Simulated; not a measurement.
**Trial structures of Al2SnS4**

Al2SnS4 was placed in 8 structures, borrowed from other compounds or built from prototypes, and relaxed with PBEsol and then r2SCAN+rVV10 in a PAW code, symmetry kept. Energies are static, from a final single point; gaps are the least over its mesh and special points. Simulated, non-magnetic, generated structures, which need not be known phases.

```
                  start  ends in  volume (Å³/atom)  energy, r2SCAN+rVV10 (meV/atom)  gap, r2SCAN+rVV10 (eV)    shaken (PBEsol)
 Cu2HgI4 type (No. 121)    I-42m             25.14                               86                    1.64       falls 59 meV
  K2MgH4 type (No. 139)   I4/mmm             22.28                              808                   metal      falls 662 meV
 K2PdCl4 type (No. 123)   P4/mmm             19.44                              924                   metal      falls 695 meV
  Al2ZnS4 type (No. 82)      I-4             22.99                                0                    2.05  returns (7 atoms)
Bi2PbSe4 type (No. 166)     R-3m             19.85                               83                    0.23  returns (7 atoms)
 Cu2HgI4 type (No. 111)    P-42m             25.32                               88                    1.14       falls 58 meV
  Li2WS4 type (No. 121)    I-42m             20.25                              539                   metal      falls 419 meV
   K2PdF4 type (No. 12)     Immm             19.90                              278                   metal      falls 165 meV
```
Energies count from the lowest cell; the last column tells what a randomly displaced small cell does when relaxed without symmetry, which tests only the distortions that fit it.

Of the symmetric cells the lowest is the one started from Al2ZnS4 type (No. 82), which ends in I-4 (No. 82), 83 meV an atom below the next (Bi2PbSe4 type (No. 166)). Other structures, not tried here, could lie lower.

The cells shaken are PBEsol's, whose volumes can differ from those tabled by ten per cent. The falls are PBEsol's, in meV an atom on the shaken cell's own mesh; a cell that falls isn't a minimum, and its place in the table may change once it distorts.

The cells in order of energy (the first three):
- Al2ZnS4 type (No. 82): I-4, 22.99 Å³ an atom. Al has 4 S at 2.25 Å; Al has 4 S at 2.26 Å; Sn has 4 S at 2.89 Å; S has 2 Al at 2.25–2.26 Å and 1 Sn at 2.89 Å.
- Bi2PbSe4 type (No. 166): R-3m, 19.85 Å³ an atom. Al is surrounded by 6 S at 2.33–2.61 Å; Sn is surrounded by 6 S at 2.85 Å; S is surrounded by 3 Al at 2.33 Å; S is surrounded by 3 Al at 2.61 Å and 3 Sn at 2.85 Å.
- Cu2HgI4 type (No. 121): I-42m, 25.14 Å³ an atom. Al has 4 S at 2.27 Å; Sn has 4 S at 2.78 Å; S has 2 Al at 2.27 Å and 1 Sn at 2.78 Å.

The lowest symmetric cell:
```
Al Sn S
1.0
    -3.18009    3.18009    3.97779
     3.18009   -3.18009    3.97779
     3.18009    3.18009   -3.97779
Al Sn S
2 1 4
Direct
  0.50000 0.50000 0.00000
  0.25000 0.75000 0.50000
  0.00000 0.00000 0.00000
  0.15360 0.11984 0.58152
  0.53831 0.57208 0.41848
  0.42792 0.84640 0.96624
  0.88016 0.46169 0.03376
```

The runs are scalar-relativistic, without spin-orbit coupling.

Wall-clock times with 7 atoms in the input: r2SCAN+rVV10 single point (8 runs), 4.3 to 36 s each; r2SCAN+rVV10 relaxation (8 runs), 19 s to 2.5 min each; PBEsol relaxation (16 runs), 7.4 s to 11 min each. They ran on 4 threads of various AMD EPYC and Arm Neoverse processors. Launch command: `dft run input.yaml --threads 4 --pin off --max-ram 4608MiB --backend cpu --events-out ev --progress --plain --runs-dir out`. This isn't a like-for-like benchmark. The hosts were shared, so the times are rough. The program was a development build.
